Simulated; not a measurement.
## K2Se (antifluorite): G0W0 against its settings

K2Se (antifluorite), relaxed with r2SCAN; one-shot G0W0 without spin-orbit coupling. The values are computed, spin-unpolarised, and not measurements.

```
Se K
1.0
     0.00000    3.84050    3.84050
     3.84050    0.00000    3.84050
     3.84050    3.84050    0.00000
Se K
1 2
Cartesian
  0.0000 0.0000 0.0000
  1.9202 1.9202 1.9202
  5.7607 5.7607 5.7607
```

Gaps are read over the mesh points alone. G0W0 here is at a finite number of bands, screening cutoff and k mesh, not at the basis limit.
```json
{"start": "r2SCAN", "potentials": "PAW", "frequency model": "contour deformation", "mesh": "4×4×4", "empty bands": "257", "screening cutoff (eV)": "100", "Kohn-Sham gap (eV)": "2.54", "G0W0 gap (eV)": "3.82"}
{"start": "r2SCAN", "potentials": "PAW", "frequency model": "contour deformation", "mesh": "4×4×4", "empty bands": "621", "screening cutoff (eV)": "180", "Kohn-Sham gap (eV)": "2.54", "G0W0 gap (eV)": "3.93"}
{"start": "r2SCAN", "potentials": "PAW", "frequency model": "contour deformation", "mesh": "4×4×4", "empty bands": "1205", "screening cutoff (eV)": "260", "Kohn-Sham gap (eV)": "2.54", "G0W0 gap (eV)": "3.96"}
{"start": "HSE06", "potentials": "PAW", "frequency model": "contour deformation", "mesh": "4×4×4", "empty bands": "621", "screening cutoff (eV)": "180", "Kohn-Sham gap (eV)": "3.01", "G0W0 gap (eV)": "4.23"}
{"start": "PBE", "potentials": "PAW", "frequency model": "contour deformation", "mesh": "4×4×4", "empty bands": "621", "screening cutoff (eV)": "180", "Kohn-Sham gap (eV)": "2.15", "G0W0 gap (eV)": "3.70"}
{"start": "PBE0", "potentials": "PAW", "frequency model": "contour deformation", "mesh": "4×4×4", "empty bands": "621", "screening cutoff (eV)": "180", "Kohn-Sham gap (eV)": "3.69", "G0W0 gap (eV)": "4.49"}
{"start": "r2SCAN", "potentials": "PAW", "frequency model": "Godby-Needs pole", "mesh": "4×4×4", "empty bands": "621", "screening cutoff (eV)": "180", "Kohn-Sham gap (eV)": "2.54", "G0W0 gap (eV)": "3.95"}
{"start": "r2SCAN", "potentials": "PAW", "frequency model": "contour deformation", "mesh": "6×6×6", "empty bands": "184", "screening cutoff (eV)": "80", "Kohn-Sham gap (eV)": "2.54", "G0W0 gap (eV)": "3.74"}
{"start": "r2SCAN", "potentials": "norm-conserving", "frequency model": "contour deformation", "mesh": "4×4×4", "empty bands": "621", "screening cutoff (eV)": "180", "Kohn-Sham gap (eV)": "2.55", "G0W0 gap (eV)": "3.93"}
```

The quasiparticle gap on this mesh is 3.96 eV (X to Γ), against 2.54 eV from r2SCAN: +1.42 eV. Renormalisation factors Z lie between 0.76 and 0.83.

Raising bands and cutoff together moves the gap by +0.11 eV (100 to 180 eV), then +0.03 eV (180 to 260 eV); the last step is small, which bounds nothing strictly. Starting from HSE06 (3.01 eV against r2SCAN's 2.54 eV) gives 4.23 eV, +0.30 eV from G0W0@r2SCAN at the same screening cutoff. Starting from PBE (2.15 eV against r2SCAN's 2.54 eV) gives 3.70 eV, -0.23 eV from G0W0@r2SCAN at the same screening cutoff. Starting from PBE0 (3.69 eV against r2SCAN's 2.54 eV) gives 4.49 eV, +0.56 eV from G0W0@r2SCAN at the same screening cutoff. The Godby-Needs plasmon pole differs from contour deformation by +0.02 eV. Norm-conserving potentials (wave cutoff 1240 eV against 500 eV) shift the quasiparticle gap by 0.00 eV and the r2SCAN gap by +0.01 eV. r2SCAN runs take a wave cutoff of 500 eV.

Time and hardware: 9 timed runs behind this (inputs of 3 atoms) took 15 to 43 s of wall time each (median 27 s), on one NVIDIA H100 GPU, with 2 threads of AMD EPYC 7R13 (Zen 3). The hosts were shared with other jobs. The program was a development build.
